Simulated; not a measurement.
All numbers below come from DFT PBE, scalar-relativistic, plane waves, PAW. All cells share a 420 eV cutoff and Γ-centred k meshes spaced at most about 0.3 Å⁻¹ (about 0.25 or finer for metals, 2π included). No spin polarisation.

Formation energies are uncorrected and refer to the elements' standard structures at the same level. The references include crystalline Br.

All energies are static (0 K, no zero-point motion). Only the structures computed here compete, so a lower one can exist. Weakly bound directions are ill-defined at this level, which has no dispersion term. Kohn–Sham gaps at this level usually fall short of measured ones. The reference form of Br is held partly by dispersion forces, which this level lacks.

A search for SiBr₅ gave 7 distinct relaxed structures. Coordination counts Br atoms around Si (those within 1.25 times the shortest such distance or 1.15 times the sum of covalent radii, 1.27 where that leaves under three; a plus sign parts nearer from farther groups). Cells relaxed within their symmetry can be saddle points.

**Question.** What is the best candidate for SiBr₅?

**Answer.** The one with space group P-3m1 (No. 164), reached from: a cell proposed by chemical analogy. It has a = 8.629 Å, c = 10.957 Å, 58.9 Å³/atom, a gap of 2.14 eV on the mesh. Si has 4 Br at 2.21 Å; Br on a site of symmetry 3m has 1 Br at 2.31 Å; Br on a site of symmetry m is surrounded by 1 Si at 2.21 Å; Br on a second site of symmetry 3m has 1 Si at 2.21 Å. Its energy over the elements is −0.673 eV/atom. Whether it is stable depends on the other phases of the system, which aren't compared here. An observed structure of this formula, if there is one, may be missing.

```
CELL_PARAMETERS angstrom
8.62857 0.00000 0.00000
-4.31428 7.47256 0.00000
0.00000 0.00000 10.95728
ATOMIC_POSITIONS crystal
Si 0.66667 0.33333 0.27322
Si 0.33333 0.66667 0.72678
Br 0.00000 0.00000 0.10519
Br 0.00000 0.00000 0.89481
Br 0.52724 0.47276 0.20522
Br 0.52724 0.05448 0.20522
Br 0.94552 0.47276 0.20522
Br 0.66667 0.33333 0.47496
Br 0.05448 0.52724 0.79478
Br 0.47276 0.52724 0.79478
Br 0.47276 0.94552 0.79478
Br 0.33333 0.66667 0.52504
```

**Question.** How much higher is the Immm structure with 39.5 Å³/atom and coordination Si 4+2 (reached from: random cell)?

**Answer.** 0.35 eV/atom. It has no gap on its mesh.

**Question.** How much higher is the F-43m structure with 56.0 Å³/atom and coordination Si 4 (reached from: random cell)?

**Answer.** 230 meV/atom. It has no gap on its mesh.
